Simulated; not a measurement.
Bi started on a Ba site next to an O vacancy in cubic perovskite BaZrO3, 39 atoms, charge 0

All numbers come from an electronic-structure code (PAW, plane waves, no spin–orbit coupling) at the single k point (¼, ¼, ¼) without its symmetry partners. The atoms were relaxed with PBEsol in a fixed cell; other functionals are single points on those atoms unless said otherwise. The valence top and gap of the host come from its small cell on a dense mesh, with the band extrema sought between the mesh points, lined up by the mean potential, PBEsol gap 3.17 eV, r²SCAN gap 3.78 eV.

Relaxed structure:

```
Ba Bi Zr O
1.0
     8.36196    0.00000    0.00000
     0.00000    8.36196    0.00000
     0.00000    0.00000    8.36196
Ba Bi Zr O
7 1 8 23
Cartesian
  8.2925 8.2518 8.3557
  0.0020 8.2970 4.1684
  8.3401 4.2760 8.3526
  8.3017 4.2562 4.1731
  4.2489 8.3045 8.3500
  4.2441 8.2528 4.1785
  4.2180 4.2443 8.3581
  3.8975 3.6621 4.1749
  2.0951 2.0933 1.9942
  2.0968 2.0970 6.3610
  2.1155 6.2679 2.0931
  2.1147 6.2714 6.2612
  6.2745 2.1056 2.0570
  6.2787 2.1064 6.2910
  6.2607 6.2515 2.1069
  6.2566 6.2456 6.2416
  1.8252 1.9250 8.3588
  2.1312 6.5190 0.0012
  2.0292 6.0721 4.1806
  6.5968 2.0783 8.3585
  5.7826 2.1916 4.1772
  6.2690 6.3304 0.0001
  6.4171 6.3453 4.1800
  0.0575 2.1160 2.4627
  0.0598 2.1192 5.9008
  0.0266 6.3485 2.0286
  0.0278 6.3430 6.3358
  4.2111 2.0458 1.7028
  4.2118 2.0496 6.6553
  4.1992 6.4007 2.0420
  4.2011 6.4060 6.3308
  2.1303 0.0722 2.3801
  2.1243 0.0700 6.0023
  2.0225 4.2024 1.8422
  2.0358 4.2054 6.5394
  6.3329 0.0389 2.1208
  6.3377 0.0390 6.2455
  6.4167 4.1951 1.9884
  6.4119 4.1945 6.3867
```

Chemical potentials μ are those of reference phases of the elements at zero temperature by the same functional (the usual solids, diamond for C, grey Sn, and the molecules H2, N2, O2, F2, Cl2, Br2 and S8).

```tsv
functional	E(defect) − E(host) − Σ nμ + q·E_VBM (eV)	monopole (eV)	alignment (eV)	formation energy at E_F = VBM (eV)	moment (μB)	wall time, shared host
PBEsol	10.70	0.00	0.00	10.70	1.0	89 s on 7 threads of Neoverse-V2 (relaxation)
r²SCAN	11.47	0.00	0.00	11.47	1.0	40 s on 7 threads of Neoverse-V2
```

r²SCAN one-electron levels near the gap (the ten most localised at most), from the host's valence top:

```csv
level (eV),spin,filling,atoms sharing it,element of the atom with most weight
-0.21,up,1.00,17.6,spread
-0.20,up,1.00,18.1,spread
-0.19,down,1.00,15.2,spread
-0.18,down,1.00,16.6,spread
1.35,up,1.00,4.3,Bi
1.55,down,1.00,4.5,Bi
2.61,up,1.00,3.8,Bi
3.76,down,0.00,5.6,Bi
3.99,up,0.00,11.5,Bi
4.07,down,0.00,12.6,spread
```

All elements are taken at their own reference at once; growth conditions shift these energies, within the limits that competing phases set.

The ideal cubic host may itself distort, and that gain is in these energies.

One k point and a cell of this size can leave errors of several tenths of an eV in such numbers.
